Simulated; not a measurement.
InBAs2, ordered on the zincblende lattice with 4 atoms a cell was relaxed with r2SCAN, strained in 2 ways (changes of length per length), its atoms relaxed again with r2SCAN, and run with PBE. The calculation is spin-unpolarised, and the structure need not be a phase that has been made.

Uniaxial -2.1 % along z, other directions held. Input:
```yaml
crystal:
  lattice:
    - [3.7578726037, 0.0, 0.0]
    - [0.0, 3.7578726037, 0.0]
    - [0.0, 0.0, 5.6387821772]
  atoms:
    - { symbol: B, position: [0.0, 0.0, 0.0] }
    - { symbol: As, position: [0.0, 0.5, 0.194073967] }
    - { symbol: In, position: [0.5, 0.5, 0.5] }
    - { symbol: As, position: [0.5, 0.0, 0.805926033] }
kpoints:
  mp_grid: { grid: [8, 8, 4] }
  band_path:
    path:
      - [0.0, 0.0, 0.0]
      - [0.0, 0.5, 0.0]
      - [0.5, 0.5, 0.0]
      - [0.0, 0.0, 0.5]
      - [0.0, 0.5, 0.5]
      - [0.5, 0.5, 0.5]
    npoints: 1
hamiltonian:
  xc: pbe
scf:
  occupations: { method: fermi_dirac, width: 0.02 }
  n_extra_bands: 5
output:
  forces: true
  stress: true
  eigenvalues: true
  write_density: true
  write_potential: true
  elf: true
  volumetric_format: npy
```

Main results, then levels in eV from the Fermi energy at the points of the path (names of the unstrained zone, bands numbered from 0):
```
Crystal: 4 atoms, lattice volume = 79.629 Å³
Basis set: ecut = 420 eV, 1547 PW (Γ)
Symmetry: 8 space group operations
Space group: P-4m2 (ITA 115)
k-points: 45 of 256 (time reversal used)
Free energy (F): -15465.202705 eV
Fermi energy:    10.133255 eV
--- Forces (eV/Å), atoms counted from 1 ---
  atom   1  B       0.00000      0.00000      0.00000
  atom   2  As      0.00000      0.00000    -0.23216
  atom   3  In      0.00000      0.00000      0.00000
  atom   4  As      0.00000      0.00000      0.23216
--- Stress (GPa, compression-positive) ---
        3.174703       0.000000       0.000000
        0.000000       3.174703       0.000000
        0.000000       0.000000       5.897623
  P = ⅓ Tr σ = 4.0823 GPa (40.823 kbar)
```
```tsv
point	band_20	band_21	band_22	band_23	band_24	band_25
Γ	-1.097	-0.053	0.027	0.027	0.449	1.731
X	-4.001	-3.236	-0.798	0.961	3.643	3.683
M	-3.750	-3.750	-3.011	0.364	0.727	0.727
Z	-3.844	-1.077	-1.077	0.352	0.904	3.262
R	-2.029	-1.988	-0.631	-0.001	0.927	2.648
A	-4.562	-4.437	-4.437	3.666	3.666	4.275
```

With PBE the bands overlap by 0.03 eV (counted from 1, band 23 peaks at Γ and band 24 bottoms out at R): no gap. The mean pressure at these positions is +4.08 GPa, compression counted positive.

**Question.** Epitaxial -1.55 % in the xy plane, free normal strain +1.00 % gives these blocks instead:
```yaml
crystal:
  lattice:
    - [3.6996255784, 0.0, 0.0]
    - [0.0, 3.6996255784, 0.0]
    - [0.0, 0.0, 5.8173743943]
  atoms:
    - { symbol: B, position: [0.0, 0.0, 0.0] }
    - { symbol: As, position: [0.0, 0.5, 0.1936885998] }
    - { symbol: In, position: [0.5, 0.5, 0.5] }
    - { symbol: As, position: [0.5, 0.0, 0.8063114002] }
output:
  forces: true
  stress: true
  eigenvalues: true
```
What comes out?

**Answer.**
```
Crystal: 4 atoms, lattice volume = 79.624 Å³
Basis set: ecut = 420 eV, 1555 PW (Γ)
Symmetry: 8 space group operations
Space group: P-4m2 (ITA 115)
k-points: 45 of 256 (time reversal used)
Free energy (F): -15465.215911 eV
Fermi energy:    10.264226 eV
--- Forces (eV/Å), atoms counted from 1 ---
  atom   1  B       0.00000      0.00000      0.00000
  atom   2  As      0.00000      0.00000    -0.22170
  atom   3  In      0.00000      0.00000      0.00000
  atom   4  As      0.00000      0.00000      0.22170
--- Stress (GPa, compression-positive) ---
        4.089118       0.000000       0.000000
        0.000000       4.089118       0.000000
        0.000000       0.000000       2.846133
  P = ⅓ Tr σ = 3.6748 GPa (36.748 kbar)
```
```tsv
point	band_20	band_21	band_22	band_23	band_24	band_25
Γ	-1.333	-0.110	0.039	0.039	0.447	1.701
X	-4.277	-3.169	-0.647	1.143	3.251	3.480
M	-3.934	-3.934	-3.205	0.062	0.479	0.479
Z	-3.813	-1.000	-1.000	0.428	1.018	3.228
R	-2.356	-2.305	-0.511	-0.080	0.493	2.373
A	-4.753	-4.532	-4.532	3.168	3.168	3.783
```
With PBE the bands overlap by 0.12 eV (counted from 1, band 23 peaks at Γ and band 24 bottoms out at R): no gap. The mean pressure at these positions is +3.67 GPa, compression counted positive.

Spin-orbit coupling is left out, which matters wherever the heavy atoms make up the band edges.

Overlapping bands make a metal at that level, for which these meshes are coarse; small forces, stresses and energy differences are uncertain. A small overlap in a semilocal functional can be an artefact that a hybrid or GW lifts.

Time and hardware: of two timed runs behind this (PBE single point; inputs of 4 atoms), the shorter took 2 s of wall time and the longer 2.2 s, on 4 threads of Intel Xeon 6975P-C (Granite Rapids). Launch command: `dft run input.yaml --threads 4 --pin off --max-ram 3686MiB --backend cpu --events-out ev --progress --plain --runs-dir out`. The hosts were shared with other jobs. The program was a development build.
